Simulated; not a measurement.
## Ta2O5: ¹⁸¹Ta nuclear quadrupole resonance

Cell: a structure deposited in the COD, ions relaxed with PBE at fixed cell.

Space group Pccm (No. 49); a = 3.6770, b = 6.2170, c = 7.7940 Å.

```csv
site,Wyckoff,site symmetry,x,y,z
Ta1,2b,..2/m,0.5000,0.5000,0.5000
Ta3,2a,..2/m,0.0000,0.0000,0.5000
O5,4q,..m,0.9986,0.6780,0.5000
O9,2h,222,0.5000,0.5000,0.7500
O11,2d,..2/m,0.5000,0.0000,0.5000
O13,2e,222,0.0000,0.0000,0.7500
```

One atom of each set is listed.

All values are calculated (DFT, PBE, plane waves and PAW (field gradients read without the response of the frozen cores, which leaves them typically 4 to 6 % off), with spin–orbit coupling, 420 eV cutoff, Γ-centred 6×4×3 k-points, Fermi–Dirac smearing 0.02 eV), not measured.

¹⁸¹Ta: I = 7/2, Q = 3170 mb (year-2017 value). Static lattice, zero field.

Task: At which frequencies do the ¹⁸¹Ta NQR lines lie?

Result: For I = 7/2 and η = 0 the lines are |C_Q|/14 times 1, 2 and 3; η shifts the lowest up most. At large η the states mix, and weaker lines appear at sums of the main ones; lines under 5 % of the strongest are left out.

```tsv
site	atoms	V_zz (10²¹ V/m²)	C_Q (MHz)	η	line frequencies (MHz)
Ta1	2	64.6	4953	0.79	645.0, 799.1, 990.0, 1444
Ta3	2	-46.7	-3580	0.90	472.5, 634.4, 700.1
```

At this cell the PBE pressure is 8 GPa (principal stresses up to 16 GPa in size), so it isn't the equilibrium cell of PBE. The entry's cell may itself be off. This high-symmetry form of Ta2O5 is unstable when cold, to bending of the straight metal–oxygen–metal chains of this idealised model. The symmetry of the cell holds that distortion back, wholly or in part, and it would change the field gradients, the more the larger the distortion. With a gap of 0.2 eV on this mesh, the gradients can still move by some per cent as the k-mesh gets denser.

Run time: the run behind this (14 atoms in its input) took 2.8 min on one thread of Intel Xeon Platinum 8488C (Sapphire Rapids), with a peak memory of 1.3 GiB. The command was `dft run input.yaml --threads 1 --pin off --max-ram 3072MiB --backend cpu --events-out ev --progress --plain --runs-dir out`. The host was shared, and the program was a development build.
